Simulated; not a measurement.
The cell below belongs to a search over invented structures; it isn't taken from experiment.

Input and command of a plane-wave DFT calculation:

```yaml
crystal:
  lattice:
    - [4.5357062041, -4.9285575246, 0.0]
    - [4.5357062041, 4.9285575246, 0.0]
    - [0.0, 0.0, 3.6463655913]
  atoms:
    - { symbol: Mn, position: [0.0, 0.0, 0.0], spin: 3.31 }
    - { symbol: Br, position: [0.8239520937, 0.1760479063, 0.5] }
    - { symbol: Br, position: [0.1760479063, 0.8239520937, 0.5] }
    - { symbol: Br, position: [0.2629794836, 0.2629794836, 0.0] }
    - { symbol: Br, position: [0.7370205164, 0.7370205164, 0.0] }
basis:
  ecutwfc: 420
kpoints:
  mp_grid: { grid: [4, 4, 6] }
hamiltonian:
  xc: pbe
scf:
  occupations: { method: gaussian, width: 0.1 }
  lower_state_search: "off"
output:
  forces: true
  stress: true
  eigenvalues: true
  populations: true
magnetization:
  spin_polarized: true
```

```bash
dft run input.yaml --threads 1 --pin off --max-ram 2560MiB --backend cpu --events-out ev --progress --plain --runs-dir out
```

Processor: Arm Neoverse N1, 1 thread, on a host shared with other jobs.

Problem. Estimate time, memory and problem size.

Solution. About 66 s, peak memory 0.49 GiB. It solves 29 bands at 28 k points (after reduction by symmetry) with about 3187 plane waves, in 18 SCF iterations.
